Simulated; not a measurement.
# LaTe2 (UAs2 type): a single-point run

Wanted: a converged single-point run for LaTe2 (UAs2 type), and a check of what comes out. The structure is shown as the input types it.

Program: an electronic-structure code. Level of theory: DFT PBE, scalar-relativistic, plane waves, PAW. These are calculated values, not measurements.

## (1) Starting point

Symmetry: P4/nmm, No. 129, tetragonal system. Conventional cell: a = 3.203 Å, b = 3.203 Å, c = 6.478 Å, α = 90.00°, β = 90.00°, γ = 90.00°. La (site symmetry 4mm) has 9 Te at 2.34 to 2.39 Å as nearest neighbours. Te (site symmetry 4mm) is surrounded by 5 La at 2.34 Å. Te (site symmetry -4m2) is surrounded by 4 Te at 2.26 Å and 4 La at 2.39 Å.

Coordinates:

```
La Te
1.0
     3.20312    0.00000    0.00000
     0.00000    3.20312    0.00000
     0.00000    0.00000    6.47813
La Te
2 4
Direct
  0.50000 0.00000 0.27351
  0.00000 0.50000 0.72649
  0.50000 0.00000 0.63412
  0.00000 0.50000 0.36588
  0.00000 0.00000 0.00000
  0.50000 0.50000 0.00000
```

## (2) Running it

The input, input.yaml:

```yaml
crystal:
  lattice:
    - [3.20311522, 0.0, 0.0]
    - [0.0, 3.20311522, 0.0]
    - [0.0, 0.0, 6.47812507]
  atoms:
    - { symbol: La, position: [0.5, 0.0, 0.2735074517] }
    - { symbol: La, position: [0.0, 0.5, 0.7264925483] }
    - { symbol: Te, position: [0.5, 0.0, 0.6341231938] }
    - { symbol: Te, position: [0.0, 0.5, 0.3658768062] }
    - { symbol: Te, position: [0.0, 0.0, 0.0] }
    - { symbol: Te, position: [0.5, 0.5, 0.0] }
basis:
  ecutwfc: 420
  ecutrho_ratio: 4
kpoints:
  mp_grid: { grid: [6, 6, 4] }
hamiltonian:
  xc: pbe
scf:
  occupations: { method: gaussian, width: 0.05 }
  max_iter: 80
output:
  forces: true
  stress: true
```

The run is started by

```console
dft run input.yaml --threads 4 --pin off --max-ram 8192MiB --backend cpu --events-out ev --progress --plain --runs-dir out
```

What happens when this is run?

This run ends as converged. It gives a pressure of 508 GPa and a largest force of 3.6 eV/Å, which is large; a structure far from rest gives such values too, whatever the setting.

All distances are much too short, so cores begin to overlap. The shortest distance in the input is 2.26 Å, between atoms 5 (Te) and 6 (Te).

The cure: use the intended lattice or bond lengths.

Of two timed runs behind this (inputs of 6 atoms), the shorter needed 1.4 s of wall time and the longer 17 s, on 4 threads of Intel Xeon 6975P-C (Granite Rapids). Of these: PBE single point, 17 s. The hosts were shared, so the times are rough. The program was a development build.
